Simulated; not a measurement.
Input

```yaml
crystal:
  lattice:
    - [4.5939755522, 0.0, 0.0]
    - [-2.2969877761, 3.9784995325, 0.0]
    - [0.0, 0.0, 2.5186132349]
  atoms:
    - { symbol: Mo, position: [0.0, 1.0, 1.0] }
    - { symbol: Mo, position: [0.3333333333, 0.6666666667, 0.5] }
    - { symbol: Mo, position: [0.6666666667, 0.3333333333, 0.5] }
hamiltonian:
  xc: lda
  pseudopotentials:
    kind: paw
    paw:
      Mo: "pseudopotentials/Mo.paw"
basis:
  ecutwfc: 420
  fft_grid_basis: typed
kpoints:
  mp_grid: { grid: [11, 11, 16], shift: [0, 0, 0] }
magnetization:
  spin_polarized: false
scf:
  occupations: { method: fermi_dirac, width: 0.1 }
```

Output

```
Warning: the record states the generating functional pbe (its physics header spells it `PBE`), which answers neither for hamiltonian.xc's functional nor for the lda family's — results may be inconsistent (PPs are generated against a specific XC)
Engine: dft, x86_64-unknown-linux-gnu
Pseudopotentials: kind: paw
Pseudopotential: Mo, paw, valence charge 14, recommended cutoff 420 eV (normal) 
Functional definition: SPW92
  exchange = slater_x
  correlation = pw_c
Crystal: 3 atoms, lattice volume = 46.033 Å³
Basis set: ecut = 420 eV, 915 PW (Γ)
Bands: 26, of which v1, the nominal top of the filled ones, is band 21 counted from 1 (20 counted from 0)
Symmetry: 24 space group operations
Space group: P6/mmm (ITA 191), of the structure as read, at distance tolerance 3.6e-5 Å
k-points: 144 of 1936
Non-local potential: Mo, projectors of the file, l = 0: 3, l = 1: 2, l = 2: 2, l = 3: 1
PAW form: soft (Blöchl's): semilocal exchange-correlation on the pseudo side does not see the compensation charge
PAW frozen core: Mo, regenerated for the run's functional, and the local potential with it (the file was generated under x = pbe(κ = 0.804, μ = 0.2195149727645171), c = pbe(β = 0.06672455060314922))
PAW one-centre angular grid: Mo, 590 points (default); XC on 64 Gauss nodes
Initial density: superposition of atomic densities (neutral atoms: chi_scale 0, normalization atom), corrected by the library's trained network
Initial wavefunctions: pseudopotential atomic-orbital guess
Functional: x = slater, c = lda
SCF iter   1: F=—  HF=-14527.434868 eV  |F-HF|=—  |Δ(HF+E_count)|=         —  Δρ=1.33e-2  dr2=1.53e-1  ethr=1.77e-3  ⟨swp⟩=5.0  Hψ=15092  notcnv=0
SCF iter   2: F=—  HF=-14527.429581 eV  |F-HF|=—  |Δ(HF+E_count)|=   5.29e-3  Δρ=9.64e-3  dr2=9.66e-2  ethr=3.65e-4  ⟨swp⟩=1.0  Hψ=4896  notcnv=0
SCF iter   3: F=—  HF=-14527.420009 eV  |F-HF|=—  |Δ(HF+E_count)|=   9.57e-3  Δρ=1.33e-3  dr2=3.23e-4  ethr=2.30e-4  ⟨swp⟩=1.6  Hψ=4037  notcnv=0
SCF iter   4: F=—  HF=-14527.419895 eV  |F-HF|=—  |Δ(HF+E_count)|=   1.14e-4  Δρ=4.11e-4  dr2=5.60e-5  ethr=7.69e-7  ⟨swp⟩=2.4  Hψ=6644  notcnv=0
SCF iter   5: F=—  HF=-14527.419884 eV  |F-HF|=—  |Δ(HF+E_count)|=   1.09e-5  Δρ=5.26e-5  dr2=1.29e-6  ethr=1.33e-7  ⟨swp⟩=2.4  Hψ=6309  notcnv=0
SCF iter   6: F=-14527.419884 eV  HF=-14527.419884 eV  |F-HF|=2.49e-8  |Δ(HF+E_count)|=   9.27e-8  Δρ=9.57e-6  dr2=3.44e-8  ethr=2.38e-10  ⟨swp⟩=2.5  Hψ=7771  notcnv=0
SCF 1 converged in 6 iterations: F = -14527.419884 eV  dr2 = 3.44e-8
SCF converged after 6 iterations
Free energy (F): -14527.419884 eV
Harris-Foulkes:  -14527.419884 eV  (|F-HF|=2.49e-8)
Internal energy: -14527.300453 eV  (E = F + TS)
E sigma→0 (E₀):  -14527.360168 eV
Entropy (-TS):   -0.119430 eV (-39.810 meV/atom)
Fermi energy:    21.071907 eV
--- Per-component energies (eV) ---
  E_band       = -153.058363
  E_kinetic    = 1330.023010
  E_local      = -2361.734948  (includes V_loc(G=0)·N_el)
  E_nonlocal   = 446.313629
  E_hartree    = 782.033549
  E_xc         = -548.528112
  E_vxc        = -687.650990  (∫ρ·V_xc dr)
  E_paw        = -9269.490846  (= ΣΔE_a)
  E_vpaw       = -444.075844  (= ΣTr[D̂ρ^β])
  E_aug_tail   = 0.000092  (compensation charges beyond the density's cutoff)
  E_ewald      = -4907.335277
  E_core_change = 1.418449  (= ΣΔE_core)
  E_smearing   = -0.119430  (= −TS)
  E_closure    = -0.000000  (closes the sum)
  Σ components = -14527.419884   (vs F -14527.419884, Δ=0.00e0)
```

Time and hardware: the run behind this (3 atoms in its input) took 1.6 s (wall time) on 2 threads (processor not recorded). The program was a development build.
